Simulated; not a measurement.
GaF: relaxation of cell and atoms with RPBE+D3(BJ)

Crystal: GaF.

```
Ga F
1.0
     0.00000    2.57696    2.57696
     2.57696    0.00000    2.57696
     2.57696    2.57696    0.00000
Ga F
1 1
Direct
  0.25000 0.25000 0.25000
  0.00000 0.00000 0.00000
```

The cell was built by a generator and needn't be a form met in nature.

* Program: an electronic-structure code
* Task: relaxation of cell and atoms
* Functional: RPBE
* Dispersion: D3(BJ)
* Potentials or basis: built-in PAW
* Cutoff: 420 eV (not typed: the program's choice for these potentials)
* k mesh: 9 × 9 × 9
* Occupations: fermi-dirac, width 0.05 eV
* Spin: no spin polarisation

```
Relaxed volume                         : 24.31 Å³/atom
Relaxed cell                           : a = 4.097 Å, b = 4.097 Å, c = 4.097 Å, α = 60.00°, β = 60.00°, γ = 60.00°
Space group after relaxing (to 0.05 Å) : F-43m (No. 216)
Energy gained by relaxing              : 346.9 meV/atom
Ionic steps                            : 16
Pressure after relaxing                : 0.0 GPa
Band gap on the k mesh                 : 2.71 eV, indirect (least direct gap 2.74 eV)
```

Step by step:
| step | energy change (eV) | largest force (eV/Å) | volume (Å³) |
| --- | --- | --- | --- |
| 1 | 0.0000 | 0.0000 | 34.23 |
| 2 | -0.1752 | 0.0000 | 37.89 |
| 3 | -0.4238 | 0.0000 | 43.50 |
| 4 | -0.4262 | 0.0000 | 43.15 |
| 5 | -0.4331 | 0.0000 | 42.37 |
| 6 | -0.4352 | 0.0000 | 41.59 |
| 7 | -0.4356 | 0.0000 | 41.89 |
| 8 | -0.4858 | 0.0000 | 41.89 |
| 9 | -0.5377 | 0.0000 | 45.08 |
| 10 | -0.6529 | 0.0000 | 49.46 |
| 11 | -0.6662 | 0.0000 | 48.03 |
| 12 | -0.6666 | 0.0000 | 48.64 |
| 13 | -0.6675 | 0.0000 | 48.49 |
| 14 | -0.6935 | 0.0000 | 48.49 |
| 15 | -0.6936 | 0.0000 | 48.62 |
| 16 | -0.6937 | 0.0000 | 48.62 |

Final structure:
```
Ga F
1.0
     0.00000    2.89688    2.89688
     2.89688    0.00000    2.89688
     2.89688    2.89688    0.00000
Ga F
1 1
Cartesian
  1.4484 1.4484 1.4484
  0.0000 0.0000 0.0000
```

Levels at points of the mesh, in eV from the valence-band top:
| k point | band 7 | band 8 | band 9 | band 10 | band 11 | band 12 | band 13 | band 14 |
| --- | --- | --- | --- | --- | --- | --- | --- | --- |
| (0.00, 0.00, 0.00) | -3.67 | -2.89 | -2.89 | -2.89 | 6.52 | 6.52 | 6.52 | 10.05 |

Wall time 22 s on 2 threads of Arm Neoverse V2, on a shared host, peak memory 0.32 GiB.

Caveat: the volume moved by over 15 %; odd divisions of the mesh miss points on the zone boundary, where band edges often lie, so the gap on the mesh can be too wide; the plane-wave basis is chosen anew once the cell has moved, so the energies of steps on either side of that aren't comparable; the PAW data sets come from PBE, with cores solved anew for the run's functional, which leaves a small shift of forces and pressure. A k mesh can miss the band edges.
